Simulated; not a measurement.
# The perfect (4,2) C nanotube

What gap, if any, does the (4,2) C nanotube have, and how does it change with the functional and under strain?

Program: an electronic-structure code. Level of theory: DFT PBE, plane waves, PAW; relaxation of a wire's period, in the first sound run; inputs show where later runs differ. Results are calculated unless marked as measured.

This is a report of a sequence of runs, with most program output left out.

## 1. The starting structure

The cell holds 56 atoms: 56 C. Its edges and angles: a = 10.943 Å, b = 10.943 Å, c = 11.271 Å, α = 90.0°, β = 90.0°, γ = 90.0°. Vacuum lies along a and b. The structure's axis is c.

## 2. Relaxation of atoms and period

Band widths follow the bond lengths, so the wire is relaxed first. The atoms and the third cell vector are free; the box across stays fixed as vacuum. A Fermi-Dirac smearing is set since the result may be a metal. The pressure printed is a third of the stress's trace over the whole box, vacuum included; only the stress along the axis is relaxed.

Input file input.yaml:

```yaml
crystal:
  lattice:
    - [10.943, 0.0, 0.0]
    - [0.0, 10.943, 0.0]
    - [0.0, 0.0, 11.2709005851]
  atoms:
    - { symbol: C, position: [0.310700905, 0.499983952, 0.0] }
    - { symbol: C, position: [0.689267, 0.499983952, 0.0] }
    - { symbol: C, position: [0.457864512, 0.684521279, 0.047619048] }
    - { symbol: C, position: [0.542103393, 0.315446626, 0.047619048] }
    - { symbol: C, position: [0.417857116, 0.329445819, 0.071428571] }
    - { symbol: C, position: [0.582110789, 0.670522085, 0.071428571] }
    - { symbol: C, position: [0.315446626, 0.542103393, 0.119047619] }
    - { symbol: C, position: [0.684521279, 0.457864512, 0.119047619] }
[... 44 atom lines left out ...]
    - { symbol: C, position: [0.417857116, 0.670522085, 0.928571429] }
    - { symbol: C, position: [0.582110789, 0.329445819, 0.928571429] }
    - { symbol: C, position: [0.351996507, 0.381967902, 0.976190476] }
    - { symbol: C, position: [0.647971398, 0.618000002, 0.976190476] }
kpoints:
  mp_grid: { grid: [1, 1, 8] }
scf:
  occupations: { method: fermi_dirac, width: 0.05 }
hamiltonian:
  xc: pbe
relax:
  cell: { fix: [a, b, alpha, beta, gamma] }
  max_steps: 60
```

Command:

```sh
dft run input.yaml --threads 4 --pin off --max-ram 16384MiB --backend cpu --events-out ev --progress --plain --runs-dir out
```

Elapsed: 1.7 min, on 4 threads of Intel Xeon Platinum 8488C (Sapphire Rapids), shared host; peak memory 3.8 GiB; 6.3 min of CPU time.

Relaxation path:

```tsv
step	energy less that of the first step (eV)	largest force component (eV/Å)	pressure (GPa)	volume (Å³)
1	0.0000	1.0023	5.50	1349.68
2	-1.8097	0.4127	1.78	1347.79
3	-2.0202	0.1583	0.14	1351.34
4	-2.0342	0.0153	0.01	1351.47
5	-2.0344	0.0028	-0.01	1351.43
6*	-2.0363	0.0028	-0.01	1351.43
```

Relaxation steps marked * repeat the geometry before them on a plane-wave basis chosen anew for their cell, so energy and pressure can jump there.

The run keeps the 8 symmetry operations that it works with, so distortions that break them were not tested.

```tsv
cell as run	before	after	change
c (Å)	11.271	11.285	+0.1 %
```

The atoms that moved most (Å, along periodic axes as changes of fractional coordinates times the final cell, across vacuum about the mean position):

```tsv
atom	dx	dy	dz	length
C34	0.066	-0.030	0.004	0.073
C15	-0.030	0.066	-0.004	0.073
C6	0.030	0.066	0.004	0.073
C44	0.066	0.030	-0.004	0.073
C5	-0.030	-0.066	0.004	0.073
C43	-0.066	-0.030	-0.004	0.073
C33	-0.066	0.030	0.004	0.073
C16	0.030	-0.066	-0.004	0.073
```

Numbers from this step:

| Property | Result |
| --- | --- |
| energy at zero smearing | -14027.3930 eV |
| cell length along the wire | 11.29 Å |

The cell's length comes to 11.285 Å with spin left out.

## 3. Bands of the perfect wire

This step: DFT PBE, plane waves, PAW; bands of a perfect wire.

At the relaxed period the bands are computed along the axis; those that cross an energy going forward count the channels that a perfect wire would open there.

Input file input.yaml:

```yaml
crystal:
  lattice:
    - [10.943, 0.0, 0.0]
    - [0.0, 10.943, 0.0]
    - [0.0, 0.0, 11.2854593784]
  atoms:
    - { symbol: C, position: [0.304171754, 0.499868305, 0.000350117] }
    - { symbol: C, position: [0.695796151, 0.500099599, 0.000350117] }
    - { symbol: C, position: [0.456506392, 0.690990435, 0.047265043] }
    - { symbol: C, position: [0.543461513, 0.30897747, 0.047265043] }
    - { symbol: C, position: [0.415084449, 0.323415408, 0.071772049] }
    - { symbol: C, position: [0.584883455, 0.676552496, 0.071772049] }
    - { symbol: C, position: [0.309113264, 0.543672974, 0.118705905] }
    - { symbol: C, position: [0.690854641, 0.456294931, 0.118705905] }
[... 44 atom lines left out ...]
    - { symbol: C, position: [0.414908311, 0.676407776, 0.928914583] }
    - { symbol: C, position: [0.585059593, 0.323560129, 0.928914583] }
    - { symbol: C, position: [0.346772419, 0.377923881, 0.975854291] }
    - { symbol: C, position: [0.653195486, 0.622044024, 0.975854291] }
kpoints:
  mp_grid: { grid: [1, 1, 8] }
  band_path: { path: ["Γ", Z], npoints: 50 }
scf:
  occupations: { method: fermi_dirac, width: 0.05 }
hamiltonian:
  xc: pbe
output:
  dos: { e_range: [-5, 4] }
  write_potential: true
  write_density: true
  volumetric_format: npy
  elf: true
```

It took 3.5 min on 4 threads; peak memory 8.6 GiB; 14 min of CPU time.

This step gave:

```yaml
energy_at_zero_smearing: -14027.3926 eV
band_gap: 0.2214 eV
```

Electronic bands along the path, in eV, zero at the Fermi level; v1 is the highest filled band, c1 the lowest empty one:

```tsv
point	v4	v3	v2	v1	c1	c2	c3	c4
Γ	-0.78	-0.78	-0.17	-0.17	1.04	1.04	1.09	1.09
halfway	-0.89	-0.61	-0.54	-0.19	0.42	1.12	1.58	1.77
Z	-1.20	-0.92	-0.39	-0.39	0.08	1.63	1.63	1.95
```

ELF in the ca plane at fractional y = 0.309, with atoms of C within 0.2 Å of it. It is the smooth field of the valence electrons, not physical close to the nuclei.

Ten even steps from '_' (0.00) to '@' (0.90), each cell a mean:
```
________________________________________________________________
________________________________________________________________
________________________________________________________________
________________________________________________________________
______......________..::..________..............________..::..__
____..--==--..____..--====::....::::::::--====--..____..--==--..
____::++##**--....--********++++++++----==**##**--____::++##**::
____--######**++==##%%####%%%%####**--::==##%%##==____::##@@%%==
==--**%%**##@@%%**%%@@##**%%##++****::..--##@@@@++..__--######**
%%**%%@@####@@##..==##++--==**%%%%**..__::##@@%%**--::++##----%%
%%..==%%**==++**++##**::__::##@@%%**--::==**--..##%%**%%@@**++@@
**++****::__::**@@@@**--::--**==::**%%**##@@**==@@%%::--%%##==**
++@@@@##--..--**==..++%%**##@@##==%%@@----%%##==****++****--__..
++++::==%%****@@##--%%@@++::%%%%++****==++**==....++@@@@%%--..::
%%##==##@@##**%%@@****##++==**==....==%%@@%%==__..==##******++++
%%%%**##%%##**##**::::==##@@%%==____--%%@@%%++::::++##**##%%####
##**--::==**####==____::**%%##--____--**####++----++############
++--____..==**++::____..==**++::____::==**++==----====----==++**
--..______..::::________::----..______::----::::::::....__..::--
..________________________....______________......____________..
________________________________________________________________
________________________________________________________________
________________________________________________________________
________________________________________________________________
```
Columns run along c (11.3 Å), rows up along a (10.9 Å). Atoms in or near the plane, at fractional coordinates: C at (0.05, 0.54), C at (0.07, 0.42), C at (0.26, 0.58), C at (0.29, 0.46), C at (0.40, 0.41), C at (0.50, 0.50), C at (0.62, 0.46), C at (0.71, 0.54), C at (0.83, 0.50), C at (0.93, 0.59).

Electrostatic potential energy in the ca plane at fractional y = 0.309, with atoms of C within 0.2 Å of it. With pseudopotentials it is smooth inside the atoms' cores, unlike the true potential.

Ten even steps from '_' (-61 eV) to '@' (4 eV), each cell a mean:
```
@@@@@@@@@@@@@@@@@@@@@@@@@@@@@@@@@@@@@@@@@@@@@@@@@@@@@@@@@@@@@@@@
@@@@@@@@@@@@@@@@@@@@@@@@@@@@@@@@@@@@@@@@@@@@@@@@@@@@@@@@@@@@@@@@
@@@@@@@@@@@@@@@@@@@@@@@@@@@@@@@@@@@@@@@@@@@@@@@@@@@@@@@@@@@@@@@@
@@@@@@@@@@@@@@@@@@@@@@@@@@@@@@@@@@@@@@@@@@@@@@@@@@@@@@@@@@@@@@@@
@@@@@@@@@@@@@@@@@@@@@@@@@@@@@@@@@@@@@@@@@@@@@@@@@@@@@@@@@@@@@@@@
@@@@@@@@@@@@@@@@@@@@@@@@@@@@@@@@@@@@@@@@@@@@@@@@@@@@@@@@@@@@@@@@
@@@@@@@@@@@@@@@@@@@@@@@@@@@@@@@@@@@@@@@@@@@@@@@@@@@@@@@@@@@@@@@@
@@@@@@%%####%%@@@@@@%%%%%%@@%%##%%@@@@@@@@%%%%@@@@@@@@@@@@@@@@@@
@@@@%%**--==####++**%%%%%%%%++::++%%@@@@@@%%%%%%@@@@@@@@##++++##
**++++**==++**::__..**%%%%%%**==++%%@@@@@@##++++##%%@@%%==____==
::____++%%%%%%==..--##@@@@@@##++==##%%@@%%++____--**++++++::::++
==..::**%%@@@@%%++==**%%@@%%**____::##++++++::..==--____==##%%%%
%%**==**%%@@%%**..__::****++++::..====____--####%%++....**%%@@@@
##::__..####****::__--++..__--####%%**....++%%@@@@%%##**##%%@@@@
##==..--**==::++####%%**::..++%%@@@@%%####%%@@@@@@%%**::==##%%%%
%%%%##%%%%**==**%%@@@@@@%%##%%@@@@@@@@%%%%%%@@@@@@%%##==**%%%%%%
@@@@@@@@@@@@%%@@@@@@@@@@@@@@@@@@@@@@@@@@@@@@@@@@@@@@@@%%@@@@@@%%
@@@@@@@@@@@@@@@@@@@@@@@@@@@@@@@@@@@@@@@@@@@@@@@@@@@@@@@@@@@@@@@@
@@@@@@@@@@@@@@@@@@@@@@@@@@@@@@@@@@@@@@@@@@@@@@@@@@@@@@@@@@@@@@@@
@@@@@@@@@@@@@@@@@@@@@@@@@@@@@@@@@@@@@@@@@@@@@@@@@@@@@@@@@@@@@@@@
@@@@@@@@@@@@@@@@@@@@@@@@@@@@@@@@@@@@@@@@@@@@@@@@@@@@@@@@@@@@@@@@
@@@@@@@@@@@@@@@@@@@@@@@@@@@@@@@@@@@@@@@@@@@@@@@@@@@@@@@@@@@@@@@@
@@@@@@@@@@@@@@@@@@@@@@@@@@@@@@@@@@@@@@@@@@@@@@@@@@@@@@@@@@@@@@@@
@@@@@@@@@@@@@@@@@@@@@@@@@@@@@@@@@@@@@@@@@@@@@@@@@@@@@@@@@@@@@@@@
```
Columns run along c (11.3 Å; values clipped at the 3rd and 97th percentile), rows up along a (10.9 Å). Atoms in or near the plane, at fractional coordinates: C at (0.05, 0.54), C at (0.07, 0.42), C at (0.26, 0.58), C at (0.29, 0.46), C at (0.40, 0.41), C at (0.50, 0.50), C at (0.62, 0.46), C at (0.71, 0.54), C at (0.83, 0.50), C at (0.93, 0.59).

Valence density in the ca plane at fractional y = 0.309, with atoms of C within 0.2 Å of it. It is the smooth field of the valence electrons, not physical close to the nuclei.

Values in e/Å³, 13 rows by 16 columns, each cell a mean:
```
0.0 0.0 0.0 0.0 0.0 0.0 0.0 0.0 0.0 0.0 0.0 0.0 0.0 0.0 0.0 0.0
0.0 0.0 0.0 0.0 0.0 0.0 0.0 0.0 0.0 0.0 0.0 0.0 0.0 0.0 0.0 0.0
0.0 0.0 0.0 0.0 0.0 0.0 0.0 0.0 0.0 0.0 0.0 0.0 0.0 0.0 0.0 0.0
0.0 0.1 0.2 0.1 0.1 0.2 0.2 0.2 0.2 0.1 0.2 0.2 0.1 0.1 0.1 0.1
0.3 0.7 1.1 0.9 0.9 0.7 0.6 1.0 0.7 0.2 0.4 0.7 0.2 0.2 0.7 0.7
1.7 1.6 0.9 1.2 1.7 0.6 0.3 1.3 1.2 0.3 0.8 1.7 1.1 1.0 1.7 1.7
1.3 1.4 0.3 0.6 1.7 1.1 0.8 1.6 1.8 1.6 1.7 1.3 1.4 1.9 1.0 0.5
1.1 1.7 1.2 1.3 1.5 1.5 1.7 1.2 0.6 1.1 1.3 0.3 0.4 1.4 0.8 0.4
0.6 0.6 0.7 0.8 0.3 0.2 0.6 0.3 0.1 0.3 0.6 0.2 0.3 0.7 0.7 0.6
0.1 0.0 0.1 0.1 0.0 0.0 0.1 0.1 0.0 0.1 0.1 0.1 0.1 0.1 0.1 0.1
0.0 0.0 0.0 0.0 0.0 0.0 0.0 0.0 0.0 0.0 0.0 0.0 0.0 0.0 0.0 0.0
0.0 0.0 0.0 0.0 0.0 0.0 0.0 0.0 0.0 0.0 0.0 0.0 0.0 0.0 0.0 0.0
0.0 0.0 0.0 0.0 0.0 0.0 0.0 0.0 0.0 0.0 0.0 0.0 0.0 0.0 0.0 0.0
```
Columns run along c (11.3 Å), rows up along a (10.9 Å). Atoms in or near the plane, at fractional coordinates: C at (0.05, 0.54), C at (0.07, 0.42), C at (0.26, 0.58), C at (0.29, 0.46), C at (0.40, 0.41), C at (0.50, 0.50), C at (0.62, 0.46), C at (0.71, 0.54), C at (0.83, 0.50), C at (0.93, 0.59).

The gap is 0.221 eV, with spin left out.

## 4. Levels at the same atoms, k-mesh 1×1×6

This step: DFT LDA, plane waves, PAW; bands of a perfect wire at the PBE geometry.

The atoms stay at the PBE geometry and the functional changes. At fixed atoms LDA and the gradient-corrected functionals usually give like bands; this run checks that. Against the first PBE run of this kind, the mesh along the wire has 6 points against 8.

Edit input.yaml of step 3 so:

```diff
@@ -63,3 +63,3 @@
 kpoints:
-  mp_grid: { grid: [1, 1, 8] }
+  mp_grid: { grid: [1, 1, 6] }
   band_path: { path: ["Γ", Z], npoints: 50 }
@@ -68,8 +68,2 @@
 hamiltonian:
-  xc: pbe
-output:
-  dos: { e_range: [-5, 4] }
-  write_potential: true
-  write_density: true
-  volumetric_format: npy
-  elf: true
+  xc: lda
```

It took 3.5 min on 4 threads; peak memory 8.3 GiB.

Numbers from this step:

- energy at zero smearing: -13580.2790 eV
- band gap: 0.2378 eV

Electronic bands along the path, in eV, zero at the Fermi level; v1 is the highest filled band, c1 the lowest empty one:

```tsv
point	v4	v3	v2	v1	c1	c2	c3	c4
Γ	-0.79	-0.79	-0.18	-0.18	1.02	1.02	1.11	1.11
halfway	-0.89	-0.62	-0.54	-0.20	0.43	1.10	1.56	1.75
Z	-1.20	-0.93	-0.40	-0.40	0.09	1.62	1.62	1.93
```

The gap is 0.238 eV, against 0.221 eV under PBE at the relaxed period.

## 5. Levels at the same atoms, k-mesh 1×1×6 (run 2)

This step: DFT PBEsol, plane waves, PAW; bands of a perfect wire at the PBE geometry.

Edit input.yaml of step 4 so:

```diff
@@ -68,2 +68,2 @@
 hamiltonian:
-  xc: lda
+  xc: pbesol
```

Wall time 3.5 min (4 threads); peak memory 8.3 GiB.

The electronic bands at the labelled points (eV, zero at the Fermi level; v1 is the highest filled band, c1 the lowest empty one):

```tsv
point	v4	v3	v2	v1	c1	c2	c3	c4
Γ	-0.77	-0.77	-0.16	-0.16	1.04	1.04	1.09	1.09
halfway	-0.88	-0.60	-0.53	-0.18	0.41	1.12	1.58	1.78
Z	-1.20	-0.91	-0.38	-0.38	0.07	1.64	1.64	1.96
```

The gap is 0.201 eV, against 0.221 eV under PBE at the relaxed period.

## 6. Another level of theory, cutoff 500 eV, k-mesh 1×1×6

This step: DFT r2SCAN, plane waves, PAW; bands of a perfect wire at the PBE geometry.

The atoms stay at the PBE geometry and the functional changes. r2SCAN also reads the kinetic-energy density; it often gives larger moments and wider gaps than PBE, at a higher cost. Against the first PBE run of this kind, the cutoff is 500 eV against 420 and the mesh along the wire has 6 points against 8.

Edit input.yaml of step 5 so:

```diff
@@ -68,2 +68,2 @@
 hamiltonian:
-  xc: pbesol
+  xc: r2scan
```

It took 5 min on 4 threads; peak memory 12 GiB; 20 min of CPU time.

The gap is 0.257 eV, against 0.221 eV under PBE at the relaxed period.

## 7. Comparing the runs

Times are for 4 threads of Intel Xeon Platinum 8488C (Sapphire Rapids), shared host. Results by setting:

```tsv
no.	level	band gap (eV)	time	memory (GiB)
1	LDA	0.2378	3.5 min	8.3
2	PBEsol	0.2007	3.5 min	8.3
3	r2SCAN	0.2571	5 min	12
```

## 8. Strain along the wire, period over the relaxed period 1.06

This step: DFT PBE, plane waves, PAW; relaxation at a fixed period.

The period is set to 1.06 times the relaxed one and the atoms relax within it: strain changes bond lengths and angles, which shifts the bands against each other. Against the first PBE run of this kind, the mesh along the wire has 6 points against 8.

The cell differs from the one that the last finished run ended in (c 11.285 → 11.963 Å).

Edit input.yaml of step 6 so:

```diff
@@ -4,3 +4,3 @@
     - [0.0, 10.943, 0.0]
-    - [0.0, 0.0, 11.2854593784]
+    - [0.0, 0.0, 11.9625869411]
   atoms:
@@ -68,2 +68,7 @@
 hamiltonian:
-  xc: r2scan
+  xc: pbe
+relax:
+  max_steps: 40
+  f_tol: 0.02
+output:
+  stress: true
```

It took 4.3 min on 4 threads; peak memory 8.9 GiB.

(Part 1 of 2 ends here.)

[Logs are printed without paths, hosts, clocks, repeated set-up lines and the standing remarks that a program may print on its own settings, such as how far it seeks lower states.]

[Hosts, paths, dates, database ids (printed as entryN), source tags and the programs' standing remarks are cut or masked in the printed files.]
